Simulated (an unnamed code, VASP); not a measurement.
# Cross-check of TaInS3 between VASP and the unnamed code, part 2 of 2

Wanted: the spread between two codes on one cell, functional and k mesh. The cell is generated by rule, not measured, and may not be a known phase. The cell is taken from a series of runs on this material, whose earlier steps may have relaxed, scaled, displaced or heated it; both programs get it as it stands.

VASP 6.6.1 and the unnamed code.

So far. Step 2 (VASP: single point, PBE, pair 1): The run ends at a pressure of -0.31 GPa, with forces up to 0.15 eV/Å. Step 3 (unnamed code: single point, PBE, pair 1): The run ends at a pressure of -0.30 GPa, with forces up to 0.15 eV/Å.

The structure was built from a prototype and need not be the compound's stable phase.

**5. The unnamed code: single point, PBE, pair 2**

Level of this step: the unnamed code beside VASP: Kohn-Sham DFT, plane waves, PBE (unnamed code).

A single point takes one fixed geometry, so differences don't come from the geometry; what else differs is listed under the comparison.

The cell is taken from a series of runs on this material, whose earlier steps may have relaxed, scaled, displaced or heated it; both programs get it as it stands.

The input, input.yaml:

```yaml
crystal:
  lattice:
    - [4.8575955774, 4.8575955774, 0.0]
    - [4.8575955774, 0.0, 4.8575955774]
    - [4.8575955774, 0.0, -4.8575955774]
  atoms:
    - { symbol: In, position: [0.0, 0.0, 1.0] }
    - { symbol: In, position: [0.0, 0.5, 0.5] }
    - { symbol: Ta, position: [0.5, 0.25, 0.75] }
    - { symbol: Ta, position: [0.5, 0.75, 0.25] }
    - { symbol: S, position: [0.4679752072, 0.0320247928, 1.0320247928] }
    - { symbol: S, position: [0.5320247928, 0.4679752072, 0.4679752072] }
    - { symbol: S, position: [0.0, -0.0160123964, 0.5160123964] }
    - { symbol: S, position: [0.0, 0.5160123964, -0.0160123964] }
    - { symbol: S, position: [0.5, -0.0160123964, 0.5160123964] }
    - { symbol: S, position: [0.5, 0.5160123964, -0.0160123964] }
kpoints:
  mp_grid: { grid: [8, 8, 8] }
hamiltonian:
  xc: pbe
  pseudopotentials: { kind: paw, paw: { folder: soft_1 } }
scf:
  occupations: { method: methfessel_paxton, width: 0.2 }
output:
  forces: true
  stress: true
  eigenvalues: true
```

Started as:

```console
> dft run input.yaml --threads 4 --pin off --max-ram 16384MiB --backend cpu --events-out ev --progress --plain --runs-dir out
```

Numbers of over 12 decimals in the logs are rounded to 6 here.

Output:

```text
[...]
Crystal: 10 atoms, lattice volume = 229.242 Å³
Basis set: ecut = 420 eV, 4477 PW (Γ), exchange–correlation on 96×96×96 points (8 copies of the dense FFT grid, shifted against one another)
Bands: 54, of which v1, the nominal top of the filled ones, is band 44 counted from 1 (43 counted from 0)
Symmetry: 8 space group operations
[...]
k-points: 95 of 512
[...]
k-point 0: bands = [... 40 lower, 6.8502, 7.2011, 7.2162, 7.2804, 7.6249, 7.7736, 7.7827, 9.4603, ... 6 higher]
  k-point 1: bands = [... 40 lower, 6.6939, 7.5063, 7.5620, 7.5723, 7.6461, 7.7674, 7.7857, 9.6094, ... 6 higher]
  k-point 2: bands = [... 40 lower, 6.5904, 7.3241, 7.4099, 7.4433, 8.2123, 8.2217, 8.2641, 9.5546, ... 6 higher]
  k-point 94: bands = [... 40 lower, 6.7344, 6.7344, 7.3022, 7.3022, 8.8702, 8.8702, 9.8480, 9.8480, ... 6 higher]
[key lines of the parts left out:]
SCF converged after 9 iterations
Free energy (F): -36480.560186 eV
Fermi energy:    7.675397 eV
P = ⅓ Tr σ = -0.6343 GPa (-6.343 kbar)
```

Elapsed: 17 s, on 4 threads of Arm Neoverse V1, shared host; peak memory 1.1 GiB.

The run ends at a pressure of -0.63 GPa, with forces up to 0.21 eV/Å.

**6. VASP: single point, PBE, pair 2**

The same cell, functional, mesh and smearing now go to VASP, with its own data sets.

The input, INCAR:

```
SYSTEM = TaInS3
PREC = Accurate
ENCUT = 500
EDIFF = 1E-06
NELM = 120
ISMEAR = 1
SIGMA = 0.2
LREAL = .FALSE.
ALGO = Normal
GGA = PE
NBANDS = 52
LASPH = .TRUE.
LORBIT = 11
LWAVE = .FALSE.
LCHARG = .FALSE.
ISIF = 2
GGA_COMPAT = .FALSE.
KPAR = 2
```

The input, POSCAR:

```
TaInS3
1.0
    4.8575955774      4.8575955774      0.0000000000
    4.8575955774      0.0000000000      4.8575955774
    4.8575955774      0.0000000000     -4.8575955774
In Ta S
2 2 6
Direct
    0.0000000000      1.0000000000      0.0000000000
    0.0000000000      0.5000000000      0.5000000000
    0.5000000000      0.2500000000      0.7500000000
    0.5000000000      0.7500000000      0.2500000000
    0.4679752072      0.0320247928      0.0320247928
    0.5320247928      0.4679752072      0.4679752072
    0.0000000000      0.9839876036      0.5160123964
    0.0000000000      0.5160123964      0.9839876036
    0.5000000000      0.9839876036      0.5160123964
    0.5000000000      0.5160123964      0.9839876036
```

The input, KPOINTS:

```
Automatic mesh
0
Gamma
8 8 8
0 0 0
```

PAW data sets: In_d, Ta_pv and S (PBE family, release 64).

Started as:

```console
> mpirun -np 2 vasp_std
```

Output:

```text
[... set-up lines as in an earlier step ...]
 entering main loop
       N       E                     dE             d eps       ncg     rms          rms(c)
DAV:   1     0.849808337693E+03    0.84981E+03   -0.37800E+04  9904   0.162E+03
DAV:   2     0.682129796885E+02   -0.78160E+03   -0.75320E+03 10304   0.435E+02
DAV:   3    -0.566506399014E+02   -0.12486E+03   -0.11922E+03 12636   0.168E+02
DAV:   4    -0.650922488578E+02   -0.84416E+01   -0.83339E+01 12260   0.433E+01
[...]
DAV:  14    -0.592471453210E+02   -0.61759E-05   -0.21225E-05 13132   0.249E-02    0.123E-02
DAV:  15    -0.592471407925E+02    0.45285E-05   -0.13815E-05 11084   0.148E-02    0.384E-03
DAV:  16    -0.592471408151E+02   -0.22587E-07   -0.12935E-06  8012   0.502E-03
   1 F= -.59247141E+02 E0= -.59247246E+02  d E =0.316470E-03
```

Parts of OUTCAR (step 6):

```text
  Total       -0.8206626     -0.8206626     -1.1532021     -0.1860726      0.0000000      0.0000000
  in kB       -5.7356306     -5.7356306     -8.0597567     -1.3004661      0.0000000      0.0000000
  external PRESSURE =      -6.5103393 kB  Pullay stress =       0.0000000 kB

 POSITION                                       TOTAL-FORCE (eV/Angst)
 -----------------------------------------------------------------------------------
      0.00000      0.00000      0.00000        -0.009435      0.009435     -0.000000
      4.85760      0.00000      0.00000         0.009435     -0.009435     -0.000000
      7.28639      2.42880     -2.42880        -0.000000      0.000000     -0.000000
      7.28639      2.42880      2.42880        -0.000000      0.000000     -0.000000
      2.58436      2.27323      0.00000         0.147398     -0.147398     -0.000000
      7.13083      2.58436      0.00000        -0.147398      0.147398     -0.000000
      7.28639      0.00000      2.27323        -0.000000      0.000000     -0.162249
      7.28639      0.00000     -2.27323        -0.000000      0.000000      0.162249
      9.71519      2.42880      2.27323        -0.000000      0.000000     -0.162249
      9.71519      2.42880     -2.27323        -0.000000      0.000000      0.162249
 -----------------------------------------------------------------------------------
    total drift:                                0.000000      0.000000     -0.000000

  FREE ENERGIE OF THE ION-ELECTRON SYSTEM (eV)
  ---------------------------------------------------
  free  energy   TOTEN  =       -59.2471408151 eV

  energy  without entropy=      -59.2474572849  energy(sigma->0) =      -59.24724631

[... 2 parts as in an earlier step ...]

[... 1 further part left out ...]
[key lines of the parts left out:]
E-fermi :   4.3345
```

The run ends at a pressure of -0.65 GPa, with forces up to 0.21 eV/Å.

**7. Differences**

What differs besides the data sets and the points named for the pairs above, as far as they apply: the data sets hold 88 valence electrons in the unnamed code (on its PAW soft_1 files) and 84 in VASP. Total energies have different zeros and are not compared.

Compared:

```
      quantity  unnamed  VASP  difference
pressure (GPa)   -0.63  -0.65       +0.02
```

Forces (eV/Å; atoms numbered as in POSCAR):

```
atom       unnamed x, y, z          VASP x, y, z
 In1  -0.009, 0.009, 0.000  -0.009, 0.009, 0.000
 In2  0.009, -0.009, 0.000  0.009, -0.009, 0.000
 Ta3   0.000, 0.000, 0.000   0.000, 0.000, 0.000
 Ta4   0.000, 0.000, 0.000   0.000, 0.000, 0.000
  S5  0.146, -0.146, 0.000  0.147, -0.147, 0.000
  S6  -0.146, 0.146, 0.000  -0.147, 0.147, 0.000
  S7  0.000, 0.000, -0.160  0.000, 0.000, -0.162
  S8   0.000, 0.000, 0.160   0.000, 0.000, 0.162
  S9  0.000, 0.000, -0.160  0.000, 0.000, -0.162
 S10   0.000, 0.000, 0.160   0.000, 0.000, 0.162
```

The forces differ by 1.0 meV/Å r.m.s., which is 1.2 % of the r.m.s. force of 0.080 eV/Å (both taken over all components).

**8. VASP: single point, PBE, pair 3**

A single point takes one fixed geometry, so differences don't come from the geometry; what else differs is listed under the comparison.

INCAR is that of step 6.

The input, POSCAR:

```
TaInS3
1.0
    4.8575955774      4.8575955774      0.0000000000
    4.8575955774      0.0000000000      4.8575955774
    4.8575955774      0.0000000000     -4.8575955774
In Ta S
2 2 6
Direct
    0.0000000000      1.0000000000      0.0000000000
    0.0000000000      0.5000000000      0.5000000000
    0.5000000000      0.2500000000      0.7500000000
    0.5000000000      0.7500000000      0.2500000000
    0.4534184832      0.0465815168      0.0465815168
    0.5465815168      0.4534184832      0.4534184832
    0.0000000000      0.9767092416      0.5232907584
    0.0000000000      0.5232907584      0.9767092416
    0.5000000000      0.9767092416      0.5232907584
    0.5000000000      0.5232907584      0.9767092416
```

KPOINTS is that of step 6.

Started as:

```console
> mpirun -np 2 vasp_std
```

Output:

```text
[... set-up lines as in an earlier step ...]
 entering main loop
       N       E                     dE             d eps       ncg     rms          rms(c)
DAV:   1     0.849079105701E+03    0.84908E+03   -0.37795E+04  9904   0.162E+03
DAV:   2     0.678625374822E+02   -0.78122E+03   -0.75277E+03 10304   0.435E+02
DAV:   3    -0.567095130962E+02   -0.12457E+03   -0.11901E+03 12560   0.168E+02
DAV:   4    -0.651792340715E+02   -0.84697E+01   -0.83585E+01 12296   0.434E+01
[...]
DAV:  14    -0.593442866085E+02   -0.47310E-05   -0.22943E-05 12924   0.252E-02    0.116E-02
DAV:  15    -0.593442827161E+02    0.38924E-05   -0.82380E-06 10828   0.119E-02    0.448E-03
DAV:  16    -0.593442826098E+02    0.10635E-06   -0.13418E-06  7800   0.515E-03
   1 F= -.59344283E+02 E0= -.59345650E+02  d E =0.410227E-02
```

From OUTCAR (step 8):

```text
  Total       -1.5002004     -1.5002004     -2.3100797     -0.3314516      0.0000000      0.0000000
  in kB      -10.4849364    -10.4849364    -16.1452025     -2.3165231      0.0000000      0.0000000
  external PRESSURE =     -12.3716918 kB  Pullay stress =       0.0000000 kB

 POSITION                                       TOTAL-FORCE (eV/Angst)
 -----------------------------------------------------------------------------------
      0.00000      0.00000      0.00000        -0.030566      0.030566      0.000000
      4.85760      0.00000      0.00000         0.030566     -0.030566      0.000000
      7.28639      2.42880     -2.42880         0.000000     -0.000000      0.000000
      7.28639      2.42880      2.42880         0.000000      0.000000      0.000000
      2.65507      2.20252      0.00000         0.160186     -0.160186      0.000000
      7.06012      2.65507      0.00000        -0.160186      0.160186      0.000000
      7.28639      0.00000      2.20252         0.000000      0.000000     -0.203279
      7.28639      0.00000     -2.20252         0.000000     -0.000000      0.203279
      9.71519      2.42880      2.20252         0.000000      0.000000     -0.203279
      9.71519      2.42880     -2.20252         0.000000      0.000000      0.203279
 -----------------------------------------------------------------------------------
    total drift:                                0.000000      0.000000     -0.000000

  FREE ENERGIE OF THE ION-ELECTRON SYSTEM (eV)
  ---------------------------------------------------
  free  energy   TOTEN  =       -59.3442826098 eV

  energy  without entropy=      -59.3483848755  energy(sigma->0) =      -59.34565003

[... 2 parts as in an earlier step ...]

[... 1 further part left out ...]
[key lines of the parts left out:]
E-fermi :   4.3721
```

The run ends at a pressure of -1.24 GPa, with forces up to 0.23 eV/Å.

**9. The unnamed code: single point, PBE, pair 3**

The same cell, functional, mesh and smearing now go to the unnamed code, which takes its cutoff from its data sets.

The cell is taken from a series of runs on this material, whose earlier steps may have relaxed, scaled, displaced or heated it; both programs get it as it stands.

The input, input.yaml:

```yaml
crystal:
  lattice:
    - [4.8575955774, 4.8575955774, 0.0]
    - [4.8575955774, 0.0, 4.8575955774]
    - [4.8575955774, 0.0, -4.8575955774]
  atoms:
    - { symbol: In, position: [0.0, 0.0, 1.0] }
    - { symbol: In, position: [0.0, 0.5, 0.5] }
    - { symbol: Ta, position: [0.5, 0.25, 0.75] }
    - { symbol: Ta, position: [0.5, 0.75, 0.25] }
    - { symbol: S, position: [0.4534184832, 0.0465815168, 1.0465815168] }
    - { symbol: S, position: [0.5465815168, 0.4534184832, 0.4534184832] }
    - { symbol: S, position: [0.0, -0.0232907584, 0.5232907584] }
    - { symbol: S, position: [0.0, 0.5232907584, -0.0232907584] }
    - { symbol: S, position: [0.5, -0.0232907584, 0.5232907584] }
    - { symbol: S, position: [0.5, 0.5232907584, -0.0232907584] }
kpoints:
  mp_grid: { grid: [8, 8, 8] }
hamiltonian:
  xc: pbe
  pseudopotentials: { kind: paw, paw: { folder: soft_1 } }
scf:
  occupations: { method: methfessel_paxton, width: 0.2 }
output:
  forces: true
  stress: true
  eigenvalues: true
  write_density: true
  write_potential: true
  elf: true
  volumetric_format: npy
```

Started as:

```console
> dft run input.yaml --threads 4 --pin off --max-ram 16384MiB --backend cpu --events-out ev --progress --plain --runs-dir out
```

Output:

```text
[...]
Crystal: 10 atoms, lattice volume = 229.242 Å³
Basis set: ecut = 420 eV, 4477 PW (Γ), exchange–correlation on 96×96×96 points (8 copies of the dense FFT grid, shifted against one another)
Bands: 54, of which v1, the nominal top of the filled ones, is band 44 counted from 1 (43 counted from 0)
Symmetry: 8 space group operations
[...]
k-points: 95 of 512
[...]
k-point 0: bands = [... 40 lower, 6.8593, 7.1733, 7.1932, 7.3253, 7.4986, 7.7981, 7.8292, 9.3372, ... 6 higher]
  k-point 1: bands = [... 40 lower, 6.7161, 7.4498, 7.4573, 7.5857, 7.6620, 7.8373, 7.8570, 9.4772, ... 6 higher]
  k-point 2: bands = [... 40 lower, 6.5925, 7.2834, 7.3938, 7.4676, 8.2319, 8.2495, 8.3066, 9.5259, ... 6 higher]
  k-point 94: bands = [... 40 lower, 6.6751, 6.6751, 7.3354, 7.3354, 8.8333, 8.8333, 9.7219, 9.7219, ... 6 higher]
[key lines of the parts left out:]
SCF converged after 9 iterations
Free energy (F): -36480.656180 eV
Fermi energy:    7.712924 eV
P = ⅓ Tr σ = -1.2195 GPa (-12.195 kbar)
```

The job ended after 22 s (4 threads of Arm Neoverse V1, shared host; peak memory 1.2 GiB).

The run ends at a pressure of -1.22 GPa, with forces up to 0.22 eV/Å.

**10. Comparison**

What differs besides the data sets and the points named for the pairs above, as far as they apply: the data sets hold 88 valence electrons in the unnamed code (on its PAW soft_1 files) and 84 in VASP. Total energies have different zeros and are not compared.

Both answers:

```
      quantity  unnamed  VASP  difference
pressure (GPa)   -1.22  -1.24       +0.02
```

Forces (eV/Å; atoms numbered as in POSCAR):

```
atom       unnamed x, y, z          VASP x, y, z
 In1  -0.030, 0.030, 0.000  -0.031, 0.031, 0.000
 In2  0.030, -0.030, 0.000  0.031, -0.031, 0.000
 Ta3   0.000, 0.000, 0.000   0.000, 0.000, 0.000
 Ta4   0.000, 0.000, 0.000   0.000, 0.000, 0.000
  S5  0.158, -0.158, 0.000  0.160, -0.160, 0.000
  S6  -0.158, 0.158, 0.000  -0.160, 0.160, 0.000
  S7  0.000, 0.000, -0.200  0.000, 0.000, -0.203
  S8   0.000, 0.000, 0.200   0.000, 0.000, 0.203
  S9  0.000, 0.000, -0.200  0.000, 0.000, -0.203
 S10   0.000, 0.000, 0.200   0.000, 0.000, 0.203
```

The forces differ by 1.3 meV/Å r.m.s., which is 1.4 % of the r.m.s. force of 0.095 eV/Å (both taken over all components).

**11. Outcome**

| Quantity | Value |
| --- | --- |
| r.m.s. force difference (single point, PBE, pair 1) | 0.65 meV/Å |
| r.m.s. force difference (single point, PBE, pair 2) | 0.97 meV/Å |
| r.m.s. force difference (single point, PBE, pair 3) | 1.3 meV/Å |

What this shows: The r.m.s. force difference is 1.3 meV/Å (single point, PBE, pair 3), within the 12 meV/Å picked in this series as the mark of a large difference. The data sets hold unlike numbers of valence electrons (88 in the unnamed code and 84 in VASP), so part of the differences may come from the potentials. 2 further pairs of this series are not shown here. How closely two codes agree says nothing of how well the functional describes the real material.

[Lines on the potential files, build, host, timing and source positions are cut from VASP's logs without a mark.]

[Logs are printed without paths, hosts, clocks, repeated set-up lines and the standing remarks that a program may print on its own settings, such as how far it seeks lower states.]

[Hosts, paths, dates, database ids (printed as entryN), source tags and the programs' standing remarks are cut or masked in the printed files.]

[VASP runs that did not converge can be left out without a line of their own.]
